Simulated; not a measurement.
Start of a relaxation of BAs:

```
B As
1.0
     2.63493   -1.43325    0.00000
     2.63493    1.43325    0.00000
    -2.25806    0.00000    9.33031
B As
4 4
Direct
  0.24263 0.37117 0.43528
  0.62883 0.75737 0.56472
  0.97510 0.11714 0.68268
  0.88286 0.02490 0.31732
  0.74992 0.87145 0.93733
  0.12855 0.25008 0.06267
  0.50421 0.62976 0.18830
  0.37024 0.49579 0.81170
```

Theory: DFT PBE, scalar-relativistic, plane waves, PAW. Cutoff 420 eV, Gaussian smearing, Γ-centred meshes. Cell and atoms relax first on a coarse mesh and then on a converged one. In between, the cell is made exact in the group found at 0.06 Å. The steps can't lower the symmetry of their start. No spin polarisation.

A guess keeps its type if space group and coordination stay and the shape of the cell changes little (axis ratios within about 15 %, angles within 6°); the volume may change.

Q: Will the relaxed cell still be of the starting type?

A: It doesn't keep its type. The symmetry stays C2 (No. 5). The volume per atom grows by 96.6 %, from 8.8 to 17.3 Å³. The shortest distance goes from 1.94 Å (B–B) to 1.76 Å (B–B). Counting neighbours within 15 % of an atom's shortest distance, the start has As 6, B 6 and the end As 3/4, B 2/3. In detail, at the end B on its first site is surrounded by 3 B at 1.76–1.79 Å, 2 B at 2.05 Å, 1 As at 2.38 Å, 1 B at 2.58 Å and 1 As at 2.78 Å; around B on its second site lie 2 B at 1.76–1.79 Å and 3 As at 2.11–2.19 Å; As on its first site has 3 As at 2.43–2.44 Å; 1 more site not described.

```
CELL_PARAMETERS angstrom
2.89603 -1.71088 0.00000
2.89603 1.71088 0.00000
-0.46259 0.00000 13.98023
ATOMIC_POSITIONS crystal
B 0.46293 0.22836 0.49248
B 0.77164 0.53707 0.50752
B 0.69434 0.92631 0.60089
B 0.07369 0.30566 0.39911
As 0.66880 0.98741 0.94796
As 0.01259 0.33120 0.05204
As 0.75168 0.95332 0.33693
As 0.04668 0.24832 0.66307
```

Formation energies are uncorrected and refer to the elements' standard structures at the same level.

Q: At what energy does it end?

A: +0.256 eV/atom. It can't be a ground state, since the elements alone are lower.

The last run used a 12×12×4 mesh (in the run's order of axes) for its 8-atom cell and Gaussian smearing of 0.02 eV. Weakly bound directions are ill-defined at this level, which has no dispersion term. The reference form of As is held partly by dispersion forces, which this level lacks. A structure relaxed within its symmetry needn't be a true minimum.

In counts of neighbours, a slash parts the counts of unlike sites.

Wall-clock times with 8 atoms in the input, where recorded: PBE single point, 9.3 s; PBE cell relaxation (2 runs), 6.3 to 22 min each. They ran on one thread of Arm Neoverse V1. Launch command: `dft run input.yaml --threads 1 --pin off --max-ram 2560MiB --backend cpu --events-out ev --progress --plain --runs-dir out`. Each time covers all that its run computed. The hosts were shared, and the program was a development build.
